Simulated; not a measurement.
## Br started on a N site in zincblende BN, 64 atoms, charge +2

All numbers come from an electronic-structure code (PAW, plane waves, no spin–orbit coupling) at the single k point (¼, ¼, ¼) without its symmetry partners. The atoms were relaxed with PBEsol in a fixed cell; other functionals are single points on those atoms unless said otherwise. The valence top and gap of the host come from its small cell on a dense mesh, with the band extrema sought between the mesh points, lined up by the mean potential, PBEsol gap 4.30 eV, HSE06 gap 5.80 eV, r²SCAN gap 5.01 eV. The charge correction uses an assumed dielectric constant of 7.1.

Cell: a = 7.212 Å, b = 7.212 Å, c = 7.212 Å, α = 90.00°, β = 90.00°, γ = 90.00°.

Nearest atoms after relaxation, from the placed atom (for vacancies from the middle of the vacant sites): B at 1.90 Å, B at 1.90 Å, B at 1.90 Å, B at 1.90 Å, N at 2.59 Å, N at 2.59 Å, N at 2.59 Å, N at 2.60 Å.

Chemical potentials μ are those of reference phases of the elements at zero temperature by the same functional (the usual solids, diamond for C, grey Sn, and the molecules H2, N2, O2, F2, Cl2, Br2 and S8).

```
functional  E(defect) − E(host) − Σ nμ + q·E_VBM (eV)  monopole (eV)  alignment (eV)  formation energy at E_F = VBM (eV)  moment (μB)            wall time, shared host
    PBEsol                                       5.54           1.60            0.37                                7.51  0 (no spin)  23 s on NVIDIA H100 (relaxation)
```

(1) Estimate the formation energy and moment that HSE06 gives on these atoms.

(2) How does the monopole term follow by hand for this cubic cell?

HSE06 one-electron levels near the gap (the ten most localised at most), from the host's valence top, not corrected for the charge's images:

```tsv
level (eV)	spin	filling	atoms sharing it	element of the atom with most weight
-0.16	both	2.00	47.6	spread
-0.15	both	2.00	47.6	spread
```

r²SCAN one-electron levels near the gap (the ten most localised at most), from the host's valence top, not corrected for the charge's images:

```csv
level (eV),spin,filling,atoms sharing it,element of the atom with most weight
-0.13,both,2.00,47.5,spread
-0.13,both,2.00,47.5,spread
```

All elements are taken at their own reference at once; growth conditions shift these energies, within the limits that competing phases set.

One k point and a cell of this size can leave errors of several tenths of an eV in such numbers.

Answers

(1) 6.37 eV at E_F = VBM (4.37 eV before the monopole term 1.60 eV and the alignment 0.40 eV), moment 0 (no spin). r²SCAN gives 7.86 eV.

(2) q²·α·e²/(4πε₀)/(2εL) with the Madelung constant α = 2.837 and e²/4πε₀ = 14.40 eV·Å: 4 × 2.837 × 14.40 / (2 × 7.1 × 7.212) = 1.60 eV.
